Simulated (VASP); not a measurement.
# Au: saddle point by the improved dimer method

Au, defect, 15 atoms in the cell. PBE, improved dimer method; PAW potentials Au (PBE set).

Path: a Au atom hops into a neighbouring Au vacancy; Atoms free in the vibrations (from 0): 1, 2, 3, 6, 8.

## Input

INCAR.step1:
```
SYSTEM = Au
PREC = Accurate
ENCUT = 250
EDIFF = 1E-7
ISMEAR = 1
SIGMA = 0.1
LREAL = .False.
LASPH = .True.
NELM = 100
ALGO = Normal
LWAVE = .False.
LCHARG = .False.
ISYM = 0
KPAR = 8
IBRION = 2
NSW = 100
ISIF = 2
EDIFFG = -0.005
POTIM = 0.5
```

INCAR.step2, as INCAR.step1 but for:
```
- EDIFF = 1E-7
- EDIFFG = -0.005
+ EDIFF = 1E-6
+ EDIFFG = -0.02
```

INCAR.step3, as INCAR.step2 but for:
```
- IBRION = 2
- NSW = 100
- ISIF = 2
- POTIM = 0.5
+ IBRION = 44
+ NSW = 600
```

INCAR.step4, as INCAR.step3 but for:
```
- EDIFF = 1E-6
- IBRION = 44
- NSW = 600
- EDIFFG = -0.02
+ EDIFF = 1E-7
+ IBRION = 5
+ NFREE = 2
+ POTIM = 0.015
+ NSW = 1
```

KPOINTS:
```
k-points
0
Gamma
  3 3 3
```

POSCAR.step1:
```
Au
1.0
    6.6290760000      0.0000000000      0.0000000000
    0.0000000000      6.6290760000      0.0000000000
    0.0000000000      0.0000000000      6.6290760000
Au
15
Direct
    0.5000000000      0.0000000000      0.0000000000
    0.0000000000      0.5000000000      0.0000000000
    0.0000000000      0.0000000000      0.5000000000
    0.2500000000      0.2500000000      0.2500000000
    0.5000000000      0.5000000000      0.0000000000
    0.5000000000      0.0000000000      0.5000000000
    0.7500000000      0.2500000000      0.2500000000
    0.0000000000      0.5000000000      0.5000000000
    0.2500000000      0.7500000000      0.2500000000
    0.2500000000      0.2500000000      0.7500000000
    0.5000000000      0.5000000000      0.5000000000
    0.7500000000      0.7500000000      0.2500000000
    0.7500000000      0.2500000000      0.7500000000
    0.2500000000      0.7500000000      0.7500000000
    0.7500000000      0.7500000000      0.7500000000
```

POSCAR.step2:
```
Au
1.0
    6.6290760000      0.0000000000      0.0000000000
    0.0000000000      6.6290760000      0.0000000000
    0.0000000000      0.0000000000      6.6290760000
Au
15
Direct
    0.5000000000      0.0000000000      0.0000000000
    0.0000000000      0.5000000000      0.0000000000
    0.0000000000      0.0000000000      0.5000000000
    0.0000000000      0.0000000000      0.0000000000
    0.5000000000      0.5000000000      0.0000000000
    0.5000000000      0.0000000000      0.5000000000
    0.7500000000      0.2500000000      0.2500000000
    0.0000000000      0.5000000000      0.5000000000
    0.2500000000      0.7500000000      0.2500000000
    0.2500000000      0.2500000000      0.7500000000
    0.5000000000      0.5000000000      0.5000000000
    0.7500000000      0.7500000000      0.2500000000
    0.7500000000      0.2500000000      0.7500000000
    0.2500000000      0.7500000000      0.7500000000
    0.7500000000      0.7500000000      0.7500000000
```

POSCAR.step3:
```
Au                                      
1.0
    6.6290760000      0.0000000000      0.0000000000
    0.0000000000      6.6290760000      0.0000000000
    0.0000000000      0.0000000000      6.6290760000
Au
15
Direct
    0.5115769666      0.0035367237      0.0125085956
    1.0095341756      0.5040538728      0.0105966912
    0.0051528774      0.0105474547      0.5028091297
    0.1432869027      0.1339425543      0.1321974708
    0.5045707980      0.5034039572      1.0080637954
    0.5042404486      1.0127011902      0.5046997807
    0.7642087369      0.2547447123      0.2554207134
    1.0159109309      0.5070640449      0.5038951985
    0.2547958624      0.7629499316      0.2611856912
    0.2545340573      0.2546126654      0.7643431428
    0.5027450052      0.5045393681      0.5080821189
    0.7630700901      0.7615952718      0.2573692282
    0.7527865800      0.2584288109      0.7584238865
    0.2503132938      0.7621532034      0.7634327213
    0.7599772956      0.7580716336      0.7613979562

    0.0271670728      0.0563804892      0.0563804407
    0.0563802755      0.0271672507      0.0563802765
    0.0563804933      0.0563805125      0.0271670797
   -0.5552583439     -0.5552583669     -0.5552584242
    0.0271668430      0.0271669735      0.0563805219
    0.0271671837      0.0563803132      0.0271671149
    0.0268063156      0.0567412959      0.0567412894
    0.0563804286      0.0271669052      0.0271670969
    0.0567412120      0.0268062377      0.0567411419
    0.0567411772      0.0567411932      0.0268063015
    0.0271669366      0.0271670720      0.0271670748
    0.0268063033      0.0268063100      0.0567412094
    0.0268063636      0.0567413234      0.0268062532
    0.0567414049      0.0268062556      0.0268064058
    0.0268063338      0.0268062350      0.0268062175
```

POSCAR.step4:
```
Au
1.0
    6.6290760000      0.0000000000      0.0000000000
    0.0000000000      6.6290760000      0.0000000000
    0.0000000000      0.0000000000      6.6290760000
Au
15
Selective dynamics
Direct
    0.5151128781      0.0054098304      0.0104525638  F F F
    0.0095756300      0.5143763056      0.0055044782  T T T
    0.0052363355      0.0091530435      0.5151321999  T T T
    0.1320217310      0.1323568652      0.1331484909  T T T
    0.5013135605      0.5055257590      0.0107878043  F F F
    0.5062063655      0.0098014896      0.5019977974  F F F
    0.7514315841      0.2613156035      0.2577214859  T T T
    0.0113347447      0.5010262732      0.5063812092  F F F
    0.2568720263      0.7515916128      0.2610182975  T T T
    0.2611953284      0.2559919835      0.7521993749  F F F
    0.5030920409      0.5036549999      0.5044291469  F F F
    0.7649752112      0.7595649003      0.2567130477  F F F
    0.7603464153      0.2559033580      0.7651101725  F F F
    0.2559661942      0.7650208787      0.7612812598  F F F
    0.7620239753      0.7616524918      0.7625487916  F F F
```

POSCAR.step5:
```
Au
1.0
    6.6290760000      0.0000000000      0.0000000000
    0.0000000000      6.6290760000      0.0000000000
    0.0000000000      0.0000000000      6.6290760000
Au
15
Selective dynamics
Direct
    0.5000000041      0.0000000044      0.0000000055  F F F
    0.9999999951      0.5000000000      0.0000000022  T T T
    0.0000000078      0.0000000021      0.5000000007  T T T
    0.2440283530      0.2440283368      0.2440283568  T T T
    0.5000000057      0.4999999951      0.9999999998  F F F
    0.4999999920      0.9999999998      0.5000000058  F F F
    0.7559716486      0.2440283507      0.2440283564  T T T
    0.9999999927      0.5000000030      0.4999999892  F F F
    0.2440283395      0.7559716574      0.2440283717  T T T
    0.2440283617      0.2440283383      0.7559716346  F F F
    0.5000000068      0.5000000060      0.5000000025  F F F
    0.7559716507      0.7559716469      0.2440283658  F F F
    0.7559716502      0.2440283438      0.7559716393  F F F
    0.2440283507      0.7559716562      0.7559716320  F F F
    0.7559716415      0.7559716597      0.7559716377  F F F
```

Commands (each step's output is kept before the next begins):
```
cat potpaw_PBE.64/Au/POTCAR > POTCAR
cp INCAR.step1 INCAR
cp POSCAR.step1 POSCAR
mpirun -np 8 vasp_std > vasp.out
cp INCAR.step2 INCAR
cp POSCAR.step2 POSCAR
mpirun -np 8 vasp_std > vasp.out
# the block under the positions in POSCAR is the starting axis: the straight line between the two relaxed ends
cp INCAR.step3 INCAR
cp POSCAR.step3 POSCAR
mpirun -np 8 vasp_std > vasp.out
# POSCAR: the saddle point
cp INCAR.step4 INCAR
cp POSCAR.step4 POSCAR
mpirun -np 8 vasp_std > vasp.out
# POSCAR: the relaxed minimum
cp POSCAR.step5 POSCAR
mpirun -np 8 vasp_std > vasp.out
```

## Result

- Barrier (eV): 0.435
- Barrier with zero-point energies (eV): 0.437
- Imaginary frequency (cm⁻¹): 31
- Imaginary modes at the saddle: 1
- Attempt frequency (THz): 0.6
- Force evaluations of the dimer: 73
- Largest force left (eV/Å): 0.0147

Vibrations (cm⁻¹; a negative value is imaginary):

| Mode | Minimum | Saddle |
|---|---|---|
| 1 | 113 | 136 |
| 2 | 110 | 132 |
| 3 | 107 | 107 |
| 4 | 103 | 99 |
| 5 | 98 | 96 |
| 6 | 96 | 94 |
| 7 | 80 | 88 |
| 8 | 76 | 88 |
| 9 | 74 | 82 |
| 10 | 71 | 77 |
| 11 | 61 | 71 |
| 12 | 60 | 68 |
| 13 | 58 | 61 |
| 14 | 55 | 57 |
| 15 | 55 | -31 |

Harmonic rate, classical:

| Temperature (K) | Jumps per second |
|---|---|
| 300 | 2.8e+04 |
| 600 | 1.2e+08 |
| 900 | 2.1e+09 |

The cell is Au (16 atoms) with one Au atom missing.

The host is body-centred Au, which isn't the element's stable structure.

Limits: the cell holds 15 atoms, so the vacancy or interstitial meets its own images and the barrier isn't that of a lone defect; the attempt frequency counts five atoms alone, the hopping one and four around it, while all others are held.

VASP 6.6.1 took 1434 s on 8 cores (Intel Xeon Platinum 8488C (Sapphire Rapids)), a shared host.
